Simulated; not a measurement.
The calculation used DFT PBE, scalar-relativistic, plane waves, PAW. Settings: cutoff 420 eV, Γ-centred meshes spaced at most about 0.3 Å⁻¹, and about 0.25 Å⁻¹ or finer for metals (2π included), Gaussian smearing. No spin polarisation.

Each guess is relaxed in cell and atoms at zero pressure, on a coarse mesh first where it starts far from rest and then on a converged one. The steps can't lower the symmetry of the start, but it can rise. Energies are static (0 K, no zero-point motion).

Two unrelaxed guesses for Ge3Te2O:

A.

```yaml
crystal:
  lattice:
    - [-2.65837, 3.12944, 4.21685]
    - [2.65837, -3.12944, 4.21685]
    - [2.65837, 3.12944, -4.21685]
  atoms:
    - { symbol: Ge, position: [0.33214, 0.00000, 0.33214] }
    - { symbol: Ge, position: [0.66786, 0.00000, 0.66786] }
    - { symbol: Ge, position: [0.00000, 0.00000, 0.00000] }
    - { symbol: Te, position: [0.22808, 0.50000, 0.72808] }
    - { symbol: Te, position: [0.77192, 0.50000, 0.27192] }
    - { symbol: O, position: [0.50000, 0.50000, 0.00000] }
```

B.

```yaml
crystal:
  lattice:
    - [2.83117, 1.63458, 4.60059]
    - [-2.83117, 1.63458, 4.60059]
    - [0.00000, -3.26915, 4.60059]
  atoms:
    - { symbol: Ge, position: [0.50000, 0.00000, 0.00000] }
    - { symbol: Ge, position: [0.00000, 0.50000, 0.00000] }
    - { symbol: Ge, position: [0.00000, 0.00000, 0.50000] }
    - { symbol: Te, position: [0.61708, 0.61708, 0.61708] }
    - { symbol: Te, position: [0.38292, 0.38292, 0.38292] }
    - { symbol: O, position: [0.00000, 0.00000, 0.00000] }
```

Question: Where do they end, and which end is lower?

Answer: A ends lower, by 24 meV/atom. A: Immm at 23.4 Å³/atom → Immm at 22.9 Å³/atom; B: R-3m at 21.3 Å³/atom → R-3m at 21.4 Å³/atom. Counting Ge or Te atoms around O (for each partner element, those within 1.25 times its shortest distance or 1.15 times the sum of covalent radii, where it is the nearest in units of that sum or under 1.3; the shortest distance is added where it exceeds 1.18 times the sum of covalent radii), the end of A has O 2 and the end of B has O 6 from 2.6 Å. The end of A holds Ge–Ge units of three or more atoms (shortest 2.58 Å); the end of B holds Te–Te pairs (shortest 2.96 Å). End of A. Conventional cell: a = 5.767 Å, b = 5.867 Å, c = 8.108 Å. Ge on a site of symmetry mm2 is surrounded by 1 Ge at 2.58 Å, 4 Te at 2.91–3.02 Å, 1 Ge at 2.95 Å and 2 O at 3.28 Å; Te has 1 O at 2.21 Å and 4 Ge at 2.91–3.02 Å; around O lie 2 Te at 2.21 Å, 2 Ge at 2.88 Å and 4 Ge at 3.28 Å; 1 more site not described. End of B. Conventional cell: a = 6.327 Å, c = 11.091 Å. Ge has 2 O at 2.60 Å and 2 Te at 2.87 Å; around Te lie 3 Ge at 2.87 Å and 1 Te at 2.96 Å; O is surrounded by 6 Ge at 2.60 Å.

Ends held by symmetry can be saddle points. Neither end is the lowest form computed: that has space group P4/nmm (No. 129) and lies 0.46 eV/atom below the better end. Even the lowest of the cells shown lies +0.17 eV/atom against the elements. For metals, differences of a few meV/atom aren't resolved. Spin–orbit coupling, which can matter for Te, is left out. Some candidate types were left out of the draw beforehand, so a known form may be missing.
